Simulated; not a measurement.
## What a trial cell of MoBr3 relaxes into

Method: DFT PBE, scalar-relativistic, plane waves, PAW. Cutoff 420 eV, Γ-centred k mesh, Gaussian smearing, collinear spin, first started from parallel moments.

The start puts MoBr3 on the BiF3 (D0_3) structure type (Fm-3m, No. 225), with Mo in place of Bi, Br in place of F, at a guessed volume.

```yaml
crystal:
  lattice:
    - [0.00000, 4.29696, 4.29696]
    - [4.29696, 0.00000, 4.29696]
    - [4.29696, 4.29696, 0.00000]
  atoms:
    - { symbol: Mo, position: [0.00000, 0.00000, 0.00000] }
    - { symbol: Br, position: [0.50000, 0.50000, 0.50000] }
    - { symbol: Br, position: [0.25000, 0.25000, 0.25000] }
    - { symbol: Br, position: [0.75000, 0.75000, 0.75000] }
```

Cell and atoms relax at zero pressure; the relaxation can't lower the symmetry of the start. After a coarse first stage the cell is made exact in the group found at 0.06 Å.

Energies over the elements count from the elements' standard structures at the same level, with no empirical corrections.

(1) Describe the relaxed structure.

(2) What are its volume, energy, gap and moment?

Results:

(1) It keeps Fm-3m (No. 225). The result has the BiF3 (D0_3) structure. Conventional cell: a = 7.160 Å. Mo is coordinated by 8 Br at 3.10 Å and 6 Br at 3.58 Å; around Br on Wyckoff site b (1 atom of the primitive cell) lie 8 Br at 3.10 Å and 6 Mo at 3.58 Å; Br on Wyckoff site c (2 atoms of the primitive cell) has 4 Br at 3.10 Å, 4 Mo at 3.10 Å and 6 Br at 3.58 Å.

```cif
data_structure
_symmetry_space_group_name_H-M 'Fm-3m'
_symmetry_Int_Tables_number 225
_cell_length_a 7.1602
_cell_length_b 7.1602
_cell_length_c 7.1602
_cell_angle_alpha 90.000
_cell_angle_beta 90.000
_cell_angle_gamma 90.000
_cell_volume 367.08
loop_
_atom_site_label
_atom_site_type_symbol
_atom_site_symmetry_multiplicity
_atom_site_Wyckoff_symbol
_atom_site_fract_x
_atom_site_fract_y
_atom_site_fract_z
_atom_site_occupancy
Mo1 Mo 4 a 0.00000 0.00000 0.00000 1
Br1 Br 4 b 0.50000 0.00000 0.00000 1
Br2 Br 8 c 0.25000 0.75000 0.75000 1
```

(2) The volume per atom is 22.94 Å³, the density is 6.07 g/cm³ and the energy over the elements is 0.63 eV/atom. The gap on the 12×12×12 mesh is 0 eV (a metal), the net moment per atom is 0.75 μB and the largest site moment is 2.98 μB.

The final run used a 12×12×12 mesh on its 4-atom cell and 0.10 eV smearing. For metals, differences of a few meV/atom aren't resolved. A structure relaxed within its symmetry needn't be a true minimum.

Cost: 3 runs of about 0.83 core-minutes in all, on Intel Xeon 6975P-C (Granite Rapids) (shared hosts).